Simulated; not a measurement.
## Rb$_{2}$HfF$_{6}$, a known structure type with other elements, at an estimated volume

```
Hf Rb F
1.0
     3.16137    5.47565    0.00000
    -3.16137    5.47565    0.00000
     0.00000    0.00000    4.94737
Hf Rb F
1 2 6
Direct
  0.00000 0.00000 0.00000
  0.33330 0.33340 0.69200
  0.66670 0.66660 0.30800
  0.16000 0.68000 0.19800
  0.16000 0.16000 0.19800
  0.68000 0.16000 0.19800
  0.84000 0.32000 0.80200
  0.32000 0.84000 0.80200
  0.84000 0.84000 0.80200
```

Single point with PBE, spin-orbit coupling. Cutoff 420 eV, PAW datasets, 5×5×5 Γ-centred k mesh, cold filling (width 0.0204 eV).

The state carries no moments; the state need not be the lowest.

**Electronic structure.** The gap is 6.52 eV, direct at the points sampled. A semilocal functional usually gives too small a gap.
**Forces.** The largest is on F4 (and as large on other atoms): 0.76 eV/Å, components (0.08, -0.05, 0.75). It makes 126° with the line to a nearest neighbour, Hf1 at 2.01 Å.
**Formation energy.** -3.39 eV an atom against the elements' usual phases (free molecules for gases, crystals otherwise, with no correction for O₂ or N₂), so it is bound against them; other compounds may still compete. Relaxing would lower it.
**Stress.** The pressure is 1.1 GPa (compression positive), so with the atoms held at these fractions the cell would first expand. The principal stresses 0.4, 0.4, 2.5 GPa differ, so its shape would change too.
**Charges.** Bader charges in e: Rb +0.92, Hf +2.80, F -0.77. In the mean Hf gives up most and F takes most.

Origin: a known structure type with other elements, at an estimated volume, so it need not be a known compound.

The run behind this (9 atoms in its input) took 88 s (wall time) on 4 threads (processor not recorded). The program was a development build.
